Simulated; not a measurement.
Two states of NiF$_{2}$

```
Ni F
1.0
     4.65737    0.00000    0.00000
     0.00000    4.65737    0.00000
     0.00000    0.00000    3.06153
Ni F
2 4
Cartesian
  0.0000 0.0000 0.0000
  2.3287 2.3287 1.5308
  1.4158 1.4158 0.0000
  3.2415 3.2415 0.0000
  3.7445 0.9128 1.5308
  0.9128 3.7445 1.5308
```

Level: r2SCAN; 500 eV; 5×5×8 Γ-centred mesh; fermi-dirac occupations (width 0.0156 eV); the program, fixed geometry.

State A: Ni1 up, Ni2 down (collinear spin). State B: Ni1 up, Ni2 up (collinear spin).

Question: Compare the two self-consistent states.

Answer: State A is lower by 10.7 meV an atom at zero smearing.

```
state  free energy (meV/atom)  largest moment in a small sphere (μB)  net moment (μB/cell)  gap on mesh (eV)  pressure (GPa)  largest force (eV/Å)
    A                     0.0                                   1.71                  0.00              3.07            -0.3                  0.09
    B                    10.7                                   1.74                  4.00              2.49             0.1                  0.06
```

Origin: a known structure type with other elements, at an estimated volume, so it need not be a known compound. Caveats: gaps of Fe, Co and Ni magnets come out low on these datasets; an odd or shifted mesh can miss the band edges, so this level's true gap may be smaller.

Of two timed runs behind this (inputs of 6 atoms), the shorter needed 44 s of wall time and the longer 52 s, on one thread (processor not recorded). The program was a development build.
